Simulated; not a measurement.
Molecular dynamics on a 2×2×1 supercell (12 atoms) of SiS2 (CdI2 type), relaxed with r2SCAN+rVV10. Forces come from r2SCAN: Langevin thermostat and barostat (NPT), 300 K, steps of 1 fs. Classical nuclei, no spin polarisation; a few dozen steps show the first response, not equilibrium. The structure comes from a prototype and may be hypothetical.

```yaml
crystal:
  lattice:
    - [6.5622754358, -1.0e-10, 0.0]
    - [-3.2811377178, 5.683097234, 0.0]
    - [0.0, 0.0, 5.8925371355]
  atoms:
    - { symbol: Si, position: [0.0, 0.0, 0.0] }
    - { symbol: S, position: [0.1666666667, 0.3333333333, 0.2228893843] }
    - { symbol: S, position: [0.3333333333, 0.1666666667, 0.7771106157] }
    - { symbol: Si, position: [0.0, 0.5, 0.0] }
    - { symbol: S, position: [0.1666666667, 0.8333333333, 0.2228893843] }
    - { symbol: S, position: [0.3333333333, 0.6666666667, 0.7771106157] }
    - { symbol: Si, position: [0.5, 0.0, 0.0] }
    - { symbol: S, position: [0.6666666667, 0.3333333333, 0.2228893843] }
    - { symbol: S, position: [0.8333333333, 0.1666666667, 0.7771106157] }
    - { symbol: Si, position: [0.5, 0.5, 0.0] }
    - { symbol: S, position: [0.6666666667, 0.8333333333, 0.2228893843] }
    - { symbol: S, position: [0.8333333333, 0.6666666667, 0.7771106157] }
kpoints:
  mp_grid: { grid: [3, 3, 3] }
hamiltonian:
  xc: r2scan
scf:
  occupations: { method: fermi_dirac, width: 0.026 }
md:
  ensemble: npt_langevin
  temperature: 300
  timestep: 1.0
  n_steps: 20
  initial_velocities: maxwell_boltzmann
  seed: 8038
```

Command: `dft run input.yaml --threads 4 --pin off --max-ram 3686MiB --backend cpu --events-out ev --progress --plain --runs-dir out`.

Question: It ran on 4 threads of Arm Neoverse V2 (shared host), load about 0.9 per core. About how long did it take, and what peak of host memory did it reach?

Answer: About 2.2 min, with a peak of 1 GiB.

Question: How do temperature and energy develop?

Answer: The temperature starts at 275 K, is lowest at step 19 (187 K, 19 fs) and ends at 191 K. The thermostat hasn't had time to restore it. The atoms start on their lattice sites with kinetic energy alone, so much of it first passes into potential energy.
```tsv
step	t (fs)	T (K)	free energy F from step 0 (meV/atom)	kinetic energy (meV/atom)	pressure (GPa)	volume (Å³/atom)	largest force (eV/Å)
0	0	275	0.0	35.5	1.01	18.31	0.08
1	1	279	0.1	36.0	1.00	18.31	0.16
2	2	267	0.5	34.4	0.97	18.32	0.23
3	3	271	1.0	35.0	0.94	18.33	0.33
4	4	282	1.8	36.5	0.89	18.34	0.44
5	5	267	2.8	34.5	0.80	18.36	0.55
6	6	271	4.0	35.0	0.71	18.38	0.65
7	7	266	5.3	34.3	0.60	18.40	0.74
8	8	258	6.8	33.3	0.51	18.42	0.82
9	9	236	8.4	30.5	0.44	18.44	0.89
10	10	232	10.0	29.9	0.41	18.45	0.95
11	11	197	11.5	25.4	0.41	18.45	1.00
12	12	199	13.1	25.7	0.43	18.46	1.04
13	13	201	14.6	26.0	0.46	18.46	1.08
14	14	199	16.2	25.7	0.50	18.46	1.12
15	15	200	17.6	25.9	0.56	18.46	1.14
16	16	211	19.0	27.2	0.64	18.46	1.14
17	17	215	20.5	27.8	0.71	18.46	1.16
18	18	200	21.8	25.9	0.73	18.46	1.18
19	19	187	23.2	24.2	0.73	18.47	1.19
20	20	191	24.5	24.6	0.75	18.47	1.20
```

Positions (Å) and forces (eV/Å) at step 20:
```
cell (Å): 6.581 0.000 0.000; -3.291 5.700 0.000; 0.000 0.000 5.910
Si  -0.027  -0.025   0.034    -0.172   0.721  -0.727
S    0.014   1.976   1.258    -0.117  -0.216   0.307
S    1.627   0.921   4.624     0.018   0.473  -0.069
Si  -1.662   2.787  -0.055     0.502   0.638  -0.117
S   -1.744   4.803   1.275     0.624  -0.759   0.680
S    0.030   3.912   4.609    -0.108  -1.013   0.010
Si   3.252  -0.012   0.016     0.004   0.330  -0.244
S    3.333   1.879   1.331    -0.224   0.241  -0.182
S    4.933   0.929   4.535     0.119   0.104   0.660
Si   1.721   2.857   0.029    -0.786   0.066  -0.358
S    1.608   4.844   1.353     0.312  -0.682  -0.225
S    3.297   3.759   4.581    -0.172   0.097   0.264
```
